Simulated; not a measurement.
**Ti₆Sn₅: Coordination and ⁴⁹Ti quadrupole coupling**

Cell: a structure deposited in the COD, ions relaxed with PBE at fixed cell.

Space group P6_3/mmc (No. 194); a = 9.2200, c = 5.6900 Å, γ = 120.00°.

```
site  Wyckoff  site symmetry       x       y       z
 Ti1       6h            mm2  0.1563  0.3126  0.2500
 Ti7       6g          .2/m.  0.5000  0.0000  0.0000
Sn13       2c           -6m2  0.3333  0.6667  0.2500
Sn15       2a           -3m.  0.0000  0.0000  0.0000
Sn17       6h            mm2  0.7957  0.5913  0.2500
```

One atom of each set is listed.

Computed with an electronic-structure code: DFT, r2SCAN, plane waves and PAW, scalar-relativistic, 500 eV cutoff, Γ-centred 4×4×6 k-points, Fermi–Dirac smearing 0.05 eV.

Q(⁴⁹Ti) = 247.0 mb.

(1) Order the Ti environments from the weakest to the strongest quadrupole coupling.
A. Ti1: 7 Sn at 2.83–2.96 Å, 4 Ti at 3.09 Å
B. Ti7: 6 Sn at 2.81–3.02 Å, 6 Ti at 2.85–3.09 Å

## Answers

(1) A (9.41 MHz, η = 0.99), B (27.6 MHz, η = 0.10).

With no gap above 0.1 eV, as in a metal, the gradients can converge slowly in k. Without spin–orbit coupling (the program notes it for Sn) the gradients can shift by some per cent, and by up to a factor of two, as the program warns.

Run time: the run behind this (22 atoms in its input) needed 70 s of wall time on one thread of AMD EPYC 9R45 (Zen 5), with a peak memory of 2.4 GiB. Launch command: `dft run input.yaml --threads 1 --pin off --max-ram 3072MiB --backend cpu --events-out ev --progress --plain --runs-dir out`. The host was shared, and the program was a development build.
